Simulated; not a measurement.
## CaSnBH: reading a single point

```yaml
crystal:
  lattice:
    - [2.05402, 3.55767, 0.00000]
    - [-2.05402, 3.55767, 0.00000]
    - [0.00000, 0.00000, 4.65392]
  atoms:
    - { symbol: H, position: [0.66670, 0.66660, 0.96400] }
    - { symbol: Sn, position: [0.33330, 0.33340, 0.44650] }
    - { symbol: B, position: [0.66670, 0.66660, 0.61640] }
    - { symbol: Ca, position: [0.00000, 0.00000, 0.00000] }
```

The numbers come from plane-wave PAW DFT: PBE, no spin polarisation, 420 eV, 7×7×6 Γ-centred k points, fermi-dirac occupations (width 0.0156 eV). Nothing was relaxed.

- Charges: Bader charges in e: Ca +1.36, Sn -0.23, B -0.63, H -0.50. In the mean Ca gives up most and B takes most.
- Forces: The largest is on H1: 1.81 eV/Å, components (0.00, 0.00, -1.81). It makes 0° with the line to a nearest neighbour, B3 at 1.62 Å, pointing towards it.
- Formation energy: -0.05 eV an atom against the elements' usual phases (free molecules for gases, crystals otherwise, with no correction for O₂ or N₂), too near zero to call. Relaxing would lower it.
- Electronic structure: The gap is 0.18 eV, indirect (the least direct gap found is 1.05 eV).

Origin: a known structure type with other elements, at an estimated volume, so it need not be a known compound. Caveats: no spin-orbit coupling, which can shift this gap by tenths of an eV; atoms or cell far from equilibrium; the mesh misses a band edge that the path finds.

Timing: the run behind this (4 atoms in its input) took 24 s of wall time on one thread (processor not recorded). The program was a development build.
